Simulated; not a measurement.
A plane-wave DFT run (scalar-relativistic PAW potentials unless the input names others): input and command.

```yaml
crystal:
  lattice:
    - [1.4433696406, 0.8333298506, 4.4161481349]
    - [-1.4433696406, 0.8333298506, 4.4161481349]
    - [0.0, -1.6666597011, 4.4161481349]
  atoms:
    - { symbol: Ti, position: [0.0, 0.0, 0.0] }
    - { symbol: Pd, position: [0.5, 0.5, 0.5] }
basis:
  ecutwfc: 420
kpoints:
  mp_grid: { grid: [24, 24, 24], shift: [0.5, 0.5, 0.5] }
hamiltonian:
  xc: pbe
scf:
  occupations: { method: gaussian, width: 0.1 }
output:
  forces: true
  eigenvalues: true
  stress: true
```

```bash
dft run input.yaml --threads 1 --pin off --max-ram 2560MiB --backend cpu --events-out ev --progress --plain --runs-dir out
```

Abridged log:
```
Basis set: ecut = 420 eV, 639 PW (Γ), FFT grids on a1−a3, a2−a3, a3, exchange–correlation on 40×40×64 points (8 copies of the dense FFT grid, shifted against one another)
Bands: 19, of which v1, the nominal top of the filled ones, is band 15 counted from 1 (14 counted from 0)
Symmetry: 12 space group operations
k-points: 1300 of 13824
SCF iter   1: F=—  HF=-9473.249531 eV  |F-HF|=—  |Δ(HF+E_count)|=         —  Δρ=7.01e-3  dr2=2.21e-2  ethr=1.77e-3  ⟨swp⟩=4.5  Hψ=99269  notcnv=0
SCF iter   2: F=—  HF=-9473.248556 eV  |F-HF|=—  |Δ(HF+E_count)|=   9.75e-4  Δρ=3.08e-3  dr2=4.97e-3  ethr=7.38e-5  ⟨swp⟩=1.0  Hψ=35100  notcnv=0
SCF iter   3: F=—  HF=-9473.248178 eV  |F-HF|=—  |Δ(HF+E_count)|=   3.78e-4  Δρ=6.23e-4  dr2=2.70e-4  ethr=1.66e-5  ⟨swp⟩=1.0  Hψ=24699  notcnv=0
SCF iter   4: F=—  HF=-9473.248146 eV  |F-HF|=—  |Δ(HF+E_count)|=   3.20e-5  Δρ=1.53e-4  dr2=6.17e-6  ethr=9.01e-7  ⟨swp⟩=1.6  Hψ=27315  notcnv=0
SCF iter   5: F=—  HF=-9473.248130 eV  |F-HF|=—  |Δ(HF+E_count)|=   1.60e-5  Δρ=3.48e-5  dr2=2.69e-7  ethr=2.06e-8  ⟨swp⟩=2.1  Hψ=32898  notcnv=0
SCF iter   6: F=-9473.248130 eV  HF=-9473.248130 eV  |F-HF|=4.00e-11  |Δ(HF+E_count)|=  4.57e-10  Δρ=7.39e-6  dr2=1.27e-8  ethr=3.33e-10  ⟨swp⟩=5.0  Hψ=97466  notcnv=0
SCF 1 converged in 6 iterations: F = -9473.248130 eV  dr2 = 1.27e-8
SCF converged after 6 iterations
Free energy (F): -9473.248130 eV
Harris-Foulkes:  -9473.248130 eV  (|F-HF|=4.00e-11)
Internal energy: -9473.234569 eV  (E = F + TS)
E sigma→0 (E₀):  -9473.241349 eV
Entropy (-TS):   -0.013561 eV (-6.781 meV/atom)
Fermi energy:    16.881226 eV
--- Forces (eV/Å), atoms counted from 1 ---
  atom   1  Ti     0.00000000     0.00000000     0.00000000
  atom   2  Pd     0.00000000     0.00000000     0.00000000
--- Stress (GPa, compression-positive) ---
       -0.006940       0.000000       0.000000
        0.000000      -0.006940       0.000000
        0.000000       0.000000       0.004191
  P = ⅓ Tr σ = -0.0032 GPa (-0.032 kbar)
```

Apart from outputs, empty bands and the relaxation, which only the reference makes, the input differs from a reference run on usual settings in kpoints.mp_grid.shift: not typed → [0.5, 0.5, 0.5]. The reference, at the same geometry, ended its own course with pressure 0.00 GPa, largest force 0.000 eV/Å, no gap on the mesh. This run converged in 6 SCF iterations with an energy at zero smearing within 0.01 meV/atom of the reference's, pressure 0.00 GPa, largest force 0.000 eV/Å, no gap on the mesh.

Time: 47 s on 1 thread of AMD EPYC 7R43 64-Core Processor (Zen 3) (shared host), peak memory 0.89 GiB.